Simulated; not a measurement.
An input for a plane-wave PAW code:

```yaml
crystal:
  lattice:
    - [3.9496618054, 0.0, 0.0]
    - [0.0, 3.9496618054, 0.0]
    - [0.0, 0.0, 3.9496618054]
  atoms:
    - { symbol: W, position: [0.0, 0.0, 0.0] }
    - { symbol: O, position: [0.5, 0.0, 0.0] }
    - { symbol: O, position: [0.0, 0.0, 0.5] }
    - { symbol: O, position: [0.0, 0.5, 0.0] }
basis:
  ecutwfc: 420
  ecutrho_ratio: 4
kpoints:
  mp_grid: { grid: [8, 8, 8] }
hamiltonian:
  xc: pbe
scf:
  occupations: { method: gaussian, width: 0.05 }
output:
  forces: true
  stress: true
  eigenvalues: true
```

Launched as:
```sh
dft run input.yaml --threads 2 --pin off --max-ram 2662MiB --backend cpu --events-out ev --progress --plain --runs-dir out
```

The start was a prototype's sites filled with these elements. The Crystallography Open Database lists the compound in space groups P4/nmm, P4/ncc, P6/mmm, so this is a trial structure. The ideal cubic cell shuts out tilts of the octahedra, which such structures often take.

Q: What will the run give?

A: Pressure -17.9 GPa, gap on the mesh 0.50 eV (PBE, scalar-relativistic).

Q: About how long does the run take on 2 threads of Arm Neoverse V2 (shared host), and how much memory does it need?

A: About 1.2 s, with a peak of 0.33 GiB.

What the program printed, in part:

```
Pseudopotentials: kind: paw
Pseudopotential: W, paw, valence charge 14, recommended cutoff 420 eV (normal), W.paw
Pseudopotential: O, paw, valence charge 6, recommended cutoff 420 eV (normal), O.paw
Crystal: 4 atoms, lattice volume = 61.614 Å³
Basis set: ecut = 420 eV, 1213 PW (Γ), exchange–correlation on 54×54×54 points (8 copies of the dense FFT grid, shifted against one another)
Bands: 20, of which v1, the nominal top of the filled ones, is band 16 counted from 1 (15 counted from 0)
Symmetry: 48 space group operations
Space group: Pm-3m (ITA 221), of the structure as read, at distance tolerance 3.9e-5 Å
k-points: 35 of 512
Initial density: superposition of atomic densities (neutral atoms: chi_scale 0, normalization atom), corrected by the library's trained network
Initial wavefunctions: pseudopotential atomic-orbital guess
Functional: x = pbe(κ = 0.804, μ = 0.21951), c = pbe(β = 0.06672)
```

```
SCF iter   1: F=—  HF=-12087.923717 eV  |F-HF|=—  |Δ(HF+E_count)|=         —  Δρ=3.44e-3  dr2=1.58e-3
SCF iter   2: F=—  HF=-12087.924128 eV  |F-HF|=—  |Δ(HF+E_count)|=   4.11e-4  Δρ=1.78e-3  dr2=4.39e-4
SCF iter   3: F=—  HF=-12087.923874 eV  |F-HF|=—  |Δ(HF+E_count)|=   2.54e-4  Δρ=3.80e-4  dr2=7.61e-5
SCF iter   4: F=—  HF=-12087.922945 eV  |F-HF|=—  |Δ(HF+E_count)|=   9.29e-4  Δρ=9.00e-5  dr2=3.91e-6
SCF iter   5: F=—  HF=-12087.922940 eV  |F-HF|=—  |Δ(HF+E_count)|=   5.23e-6  Δρ=3.43e-5  dr2=7.29e-7
SCF iter   6: F=—  HF=-12087.922939 eV  |F-HF|=—  |Δ(HF+E_count)|=   4.41e-7  Δρ=1.75e-5  dr2=1.95e-7
SCF iter   7: F=-12087.922939 eV  HF=-12087.922939 eV  |F-HF|=2.86e-10  |Δ(HF+E_count)|=   6.37e-8  Δρ=2.61e-6  dr2=5.25e-9
```

```
SCF 1 converged in 7 iterations: F = -12087.922939 eV  dr2 = 5.25e-9
SCF converged after 7 iterations
Free energy (F): -12087.922939 eV
E sigma→0 (E₀):  -12087.922939 eV
Fermi energy:    4.927046 eV
--- Per-component energies (eV) ---
  E_band       = -390.508431
  E_kinetic    = 958.090586
  E_local      = -2813.339352  (includes V_loc(G=0)·N_el)
  E_nonlocal   = 140.040433
  E_hartree    = 1032.926406
  E_xc         = -482.047029
  E_vxc        = -512.689926  (∫ρ·V_xc dr)
  E_paw        = -9033.781162  (= ΣΔE_a)
  E_vpaw       = -228.472946  (= ΣTr[D̂ρ^β])
  E_aug_tail   = 0.007107  (compensation charges beyond the density's cutoff)
  E_ewald      = -1889.819928
  E_smearing   =  0.000000  (= −TS)
--- Forces (eV/Å), atoms counted from 1 ---
  atom   1  W      0.00000000     0.00000000     0.00000000
  atom   2  O      0.00000000     0.00000000     0.00000000
  atom   3  O      0.00000000     0.00000000     0.00000000
  atom   4  O      0.00000000     0.00000000     0.00000000
--- Stress (GPa, compression-positive) ---
      -17.860179       0.000000       0.000000
        0.000000     -17.860179       0.000000
        0.000000       0.000000     -17.860179
  P = ⅓ Tr σ = -17.8602 GPa (-178.602 kbar)
--- Band table (eV; the first three rows and the last of 35) ---
  k-point 0: bands = ["-70.5103", "-34.5818", "-34.5818", "-34.5818", "-13.2438", "-12.5092", "-12.5092", "1.6662", "1.6662", "1.6662", "3.6905", "3.6905", "3.6905", "3.7118", "3.7118", "3.7118", "5.1731", "5.1731", "5.1731", "9.1201"]
  k-point 1: bands = ["-70.5102", "-34.5882", "-34.5815", "-34.5815", "-13.1822", "-12.5070", "-12.4288", "1.1605", "1.6638", "1.6638", "3.1955", "3.1955", "3.3322", "3.6555", "3.7062", "3.7062", "5.1790", "5.8317", "5.8317", "9.1218"]
  k-point 2: bands = ["-70.5102", "-34.6035", "-34.5808", "-34.5808", "-13.0725", "-12.5016", "-12.1704", "-0.1062", "1.6510", "1.6510", "2.5312", "2.5312", "2.8968", "3.5736", "3.7127", "3.7127", "5.1934", "6.9026", "6.9026", "9.1258"]
  k-point 34: bands = ["-70.5099", "-34.6207", "-34.6207", "-34.6207", "-11.6073", "-11.6073", "-11.6073", "-1.8144", "-1.8144", "-1.5798", "-0.0162", "-0.0162", "-0.0162", "4.6765", "4.6765", "4.6765", "9.3069", "9.3069", "9.3069", "14.0160"]
```

Absolute energies hang on the potentials; compare differences alone.

For elements this heavy, spin–orbit coupling would shift levels and gaps; it isn't included here. A displaced or strained copy of the relaxed cell lay 10.3 meV/atom lower, so the structure isn't a true minimum at this level.
